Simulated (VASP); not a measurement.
# CsF, self-consistent run: which settings are enough?

CsF, molecule in box, 2 atoms in the cell. RSCAN; PAW potentials F, Cs_sv (PBE set). VASP 6.6.1. The cell is changed on purpose: last atom moved by 0.05 Å along z.

Wanted: energy within 2 meV/atom; forces within 0.01 eV/Å.

POSCAR:
```
CsF
1.0
    9.0000000000      0.0000000000      0.0000000000
    0.0000000000      9.0000000000      0.0000000000
    0.0000000000      0.0000000000     12.0000000000
F Cs
1 1
Direct
    0.5014444400      0.5023333300      0.4051103800
    0.5014444400      0.5023333300      0.6047229600
```

The series start from Plane-wave cutoff (eV): 520; Projection operators (LREAL): False; Delay and inner steps: defaults; Density mixing: defaults; Electronic threshold (eV): 1e-6. Each series keeps the choices made before it, and each single choice may use up half of a tolerance.

## Plane-wave cutoff (eV)

| Plane-wave cutoff (eV) | Energy less reference (meV/atom) | Forces, largest deviation (eV/Å) | SCF iterations | Time (s) |
|---|---|---|---|---|
| 400 | -6.2 | 0.001 | 43 | 174 |
| 460 | 1.1 | 0.001 | 44 | 250 |
| 520 | 2.4 | 0.002 | 44 | 281 |
| 600 | 1.0 | 0.001 | 45 | 346 |
| 720 (reference) | 0.0 | 0.000 | 48 | 474 |

Chosen: 720; the next looser run is off by more than half of the tolerance, so convergence isn't shown beyond this value.

## Projection operators (LREAL)

| Projection operators (LREAL) | Energy less reference (meV/atom) | Forces, largest deviation (eV/Å) | SCF iterations |
|---|---|---|---|
| False | 0.0 | 0.000 | 48 |
| Auto, ROPT -0.0001 | 0.0 | 0.000 | 42 |
| Auto, ROPT -0.00025 | -0.2 | 0.017 | 42 |
| Auto, ROPT -0.0005 | 0.1 | 0.006 | 49 |
| Auto, ROPT -0.001 | 0.6 | 0.000 | 48 |
| Auto, ROPT -0.002 | -0.6 | 0.020 | 52 |

Chosen: False.

The chosen settings are those of the reference run.

Values of the reference run: Forces: 0, 0, 0.2025, 0, 0, -0.2025 eV/Å.

## The input

INCAR:
```
METAGGA = RSCAN ; ISMEAR = 0
SIGMA = 0.03 ; LWAVE = False
LCHARG = False ; ISIF = 0
PREC = Accurate ; LASPH = True
LREAL = False ; ALGO = Normal
EDIFF = 1E-6 ; NELM = 120
GGA_COMPAT = False ; ENCUT = 720
EFERMI = MIDGAP ; LMIXTAU = True
```

KPOINTS:
```
k-points
0
Gamma
  1 1 1
```

Commands:
```
cat potpaw_PBE.64/F/POTCAR potpaw_PBE.64/Cs_sv/POTCAR > POTCAR
mpirun -np 1 vasp_gam > vasp.out
```

The chosen input took VASP 6.6.1 474 s on 1 core (Intel Xeon Platinum 8488C (Sapphire Rapids)), a shared host.
